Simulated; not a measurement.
This guess for In₂GeS is about to be relaxed.

Space group P4/mmm (No. 123). a = 3.920 Å, b = 3.920 Å, c = 5.534 Å, α = 90.00°, β = 90.00°, γ = 90.00°
```csv
atom,site,symmetry,x,y,z
In,1b,4/mmm,0.0000,0.0000,0.5000
In,1c,4/mmm,0.5000,0.5000,0.0000
Ge,1a,4/mmm,0.0000,0.0000,0.0000
S,1d,4/mmm,0.5000,0.5000,0.5000
```

Theory: DFT PBE, scalar-relativistic, plane waves, PAW. Cutoff 420 eV, Gaussian smearing, Γ-centred meshes. Cell and atoms relax first on a coarse mesh and then on a finer one. In between, the cell is made exact in the group found at 0.06 Å. In metals the finer mesh still leaves noise of several meV/atom or more. The steps can't lower the symmetry of their start. No spin polarisation.

A guess keeps its type if space group and coordination stay and the shape of the cell changes little (axis ratios within about 15 %, angles within 6°); the volume may change.

Question: Does it keep its structure type, or change into something else?

Answer: It keeps its type. The symmetry stays P4/mmm (No. 123). The volume per atom grows by 9.2 %, from 21.3 to 23.2 Å³. The shortest distance goes from 2.77 Å (In–Ge and In–S) to 2.84 Å (In–Ge and In–S). The ratio c/a of the conventional cell changes by a factor of 0.99. Counting neighbours within 15 % of an atom's shortest distance, the start has Ge 6, In 6, S 6 and the end Ge 6, In 6, S 6.

Energies over the elements count from the elements' standard structures at the same level, with no fitted energy shifts.

Question: At what energy does it end?

Answer: −0.14 eV/atom. It lies below the elements, which doesn't yet make it stable against other compounds or structures.

The last run used a 12×12×8 mesh (in the run's order of axes) for its 4-atom cell and Gaussian smearing of 0.10 eV. The reference form of S is held partly by dispersion forces, which this level lacks. Symmetry constrained the relaxation, so the result can be a saddle point.

Wall time of the runs with 4 atoms in the input, where recorded: PBE single point, 3.4 s; PBE cell relaxation (2 runs), 17 s to 1.9 min each. They ran on one thread of Arm Neoverse V2. Launch command: `dft run input.yaml --threads 1 --pin off --max-ram 2560MiB --backend cpu --events-out ev --progress --plain --runs-dir out`. The times give a sense of scale, and aren't a controlled comparison. The hosts were shared, and the program was a development build.
